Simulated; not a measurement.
**Settings compared: LiCl**

Run with:

```bash
dft run input.yaml --threads 1 --pin off --max-ram 2560MiB --backend cpu --events-out ev --progress --plain --runs-dir out
```

input.yaml:

```yaml
crystal:
  lattice:
    - [-0.0303159, 2.74002056, 2.75001526]
    - [2.67503284, 0.04490251, 2.67479684]
    - [2.71817544, 2.70794474, 0.00175991]
  atoms:
    - { symbol: Li, position: [0.961703, 0.014803, 0.992819] }
    - { symbol: Cl, position: [0.490275, 0.463425, 0.553585] }
kpoints:
  mp_grid: { grid: [6, 6, 6], shift: [0.0, 0.0, 0.0] }
magnetization:
  spin_polarized: false
scf:
  occupations: { method: fermi_dirac }
hamiltonian:
  pseudopotentials: { kind: paw }
  xc: lda
basis:
  ecutwfc: 420
output:
  forces: true
  stress: true
  eigenvalues: true
```

Origin of the cell: a known structure type with other elements, at an estimated volume, so it need not be a known compound.

The smearing width isn't typed, so it takes its default of 0.1 eV.

Output of this run (shortened):

```
Pseudopotentials: kind: paw
Pseudopotential: Li, paw, valence charge 3, recommended cutoff 420 eV (normal), Li.paw
Pseudopotential: Cl, paw, valence charge 7, recommended cutoff 420 eV (normal), Cl.paw
Functional definition: SPW92
  exchange = slater_x
  correlation = pw_c
Crystal: 2 atoms, lattice volume = 39.713 Å³
Basis set: ecut = 420 eV, 771 PW (Γ)
Bands: 9, of which v1, the nominal top of the filled ones, is band 5 counted from 1 (4 counted from 0)
Symmetry: 1 space group operations
Space group: P1 (ITA 1), of the structure as read, at distance tolerance 3.4e-5 Å
k-points: 112 of 216 (time reversal used)
[… 3 lines left out …]
Initial density: superposition of atomic densities (neutral atoms: chi_scale 0, normalization atom), corrected by the library's trained network
Functional: x = slater, c = lda
SCF iter   1: F=—  HF=-1249.264174 eV  Δρ=6.38e-3  dr2=1.53e-2
SCF iter   2: F=—  HF=-1249.256342 eV  Δρ=2.79e-3  dr2=1.34e-3
SCF iter   3: F=—  HF=-1249.255323 eV  Δρ=7.04e-4  dr2=2.17e-4
SCF iter   4: F=—  HF=-1249.255238 eV  Δρ=8.25e-5  dr2=1.31e-6
SCF iter   5: F=—  HF=-1249.255235 eV  Δρ=5.63e-6  dr2=9.85e-9
SCF iter   6: F=-1249.255235 eV  HF=-1249.255235 eV  Δρ=1.70e-6  dr2=6.08e-10
SCF 1 converged in 6 iterations: F = -1249.255235 eV  dr2 = 6.08e-10
SCF converged after 6 iterations
Free energy (F): -1249.255235 eV
Harris-Foulkes:  -1249.255235 eV  (|F-HF|=2.12e-10)
Internal energy: -1249.255235 eV  (E = F + TS)
E sigma→0 (E₀):  -1249.255235 eV
Fermi energy:    2.963823 eV
--- Per-component energies (eV) ---
  E_band       = -114.415859
  E_kinetic    = 181.517304
  E_local      = -360.982197  (includes V_loc(G=0)·N_el)
  E_nonlocal   = -2.983501
  E_hartree    = 106.259060
  E_xc         = -116.151408
  E_vxc        = -134.805278  (∫ρ·V_xc dr)
  E_paw        = -643.737020  (= ΣΔE_a)
  E_vpaw       = -9.680551  (= ΣTr[D̂ρ^β])
  E_aug_tail   = 0.000114  (compensation charges beyond the density's cutoff)
  E_ewald      = -413.368079
  E_core_change = 0.190492  (= ΣΔE_core)
  E_smearing   = -0.000000  (= −TS)
  Σ components = -1249.255235   (vs F -1249.255235, Δ=0.00e0)
--- Forces (eV/Å), atoms counted from 1 ---
  atom   1  Li    -0.006857     0.032574     0.003387
  atom   2  Cl     0.006859    -0.032560    -0.003389
  max |Σ_I F_I| component: 1.41e-5 eV/Å
--- Stress (GPa, compression-positive) ---
       -5.965625      -0.032258       0.478479
       -0.032258      -4.932359      -0.556762
        0.478479      -0.556762      -5.904715
  P = ⅓ Tr σ = -5.6009 GPa (-56.009 kbar)
```

The same input was run again with these changes:

1. `crystal.symmetry` default → { detect: false }
2. `scf.occupations.method` fermi_dirac → cold; `scf.occupations.width` default → 0.025
3. `scf.n_extra_bands` default → 1
4. `crystal.atoms` misspelt as atom; `scf.max_iter` default → 50

| run | end | SCF iterations | P (GPa) | max force component (eV/Å) | gap on mesh (eV) | moment (μB) | ΔE(σ→0) (meV/atom) |
| --- | --- | --- | --- | --- | --- | --- | --- |
| base | converged | 6 | -5.60 | 0.033 | 5.05 | – | 0 |
| 1 | converged | 6 | -5.60 | 0.033 | 5.05 | – | 0.00 |
| 2 | converged | 6 | -5.60 | 0.033 | 5.05 | – | 0.00 |
| 3 | converged | 6 | -5.60 | 0.033 | 5.05 | – | 0.00 |
| 4 | input refused | 0 | – | – | – | – | – |

Energies are compared only where functional, datasets, charge and starting cell are the same.

Time of the base run: 2.9 s on 1 thread of Arm Neoverse V2, on a shared host, peak memory 0.32 GiB, from the program's own first density.
